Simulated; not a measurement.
## Cs2SnBr6 and K$_{2}$SnBr$_{6}$: one element swapped

```xyz
9
Lattice="0.0000 5.2797 5.2797 5.2797 0.0000 5.2797 5.2797 5.2797 0.0000" Properties=species:S:1:pos:R:3 pbc="T T T"
Br    2.6889    5.2797    5.2797
Br    5.2797    2.6889    5.2797
Br    7.8704    5.2797    5.2797
Br    5.2797    7.8704    5.2797
Br    5.2797    5.2797    2.6889
Br    5.2797    5.2797    7.8704
Sn    5.2797    5.2797    5.2797
Cs    2.6398    2.6398    2.6398
Cs    7.9195    7.9195    7.9195
```

All energies were calculated with an electronic-structure code (r2SCAN; 500 eV; 4×4×4 Γ-centred mesh; fermi-dirac occupations of width 0.100 eV). Spin: none. Single points at fixed atoms.

Now every Cs is replaced by K on the same fractional sites, and the cell goes from 32.70 to 32.72 Å³ an atom (a = 7.468 Å, b = 7.468 Å, c = 7.468 Å, α = 60.00°, β = 60.00°, γ = 60.00°; 4×4×4 Γ-centred mesh, fermi-dirac occupations of width 0.100 eV).

Give the results for both cells and read them.

The runs give:

```json
{"quantity": "gap on the mesh (eV)", "Cs2SnBr6": "1.74", "K$_{2}$SnBr$_{6}$": "1.73"}
{"quantity": "pressure (GPa)", "Cs2SnBr6": "2.5", "K$_{2}$SnBr$_{6}$": "0.8"}
{"quantity": "formation energy (eV/atom)", "Cs2SnBr6": "-1.425", "K$_{2}$SnBr$_{6}$": "-1.347"}
```

Mean Bader charges in e: Cs +0.85 becomes K +0.89; Br -0.59 → -0.60, Sn +1.82 → +1.82. K is about as electronegative as Cs (Pauling 0.82 against 0.79), and the charges barely move. The gap on the mesh goes from 1.74 to 1.73 eV.

Origins: Cs2SnBr6, a known structure type with other elements put in, at an estimated volume; K2SnBr6, a known structure type with other elements put in, at an estimated volume. An invented cell need not be a known compound.

Caveats: atoms and cells are not relaxed; no spin-orbit coupling, which can shift gaps by tenths of an eV; pressure is positive in compression; a dash marks a value that doesn't apply or isn't given.

Of two timed runs behind this (inputs of 9 atoms), the shorter took 62 s of wall time and the longer 85 s, on one thread (processor not recorded). The program was a development build.
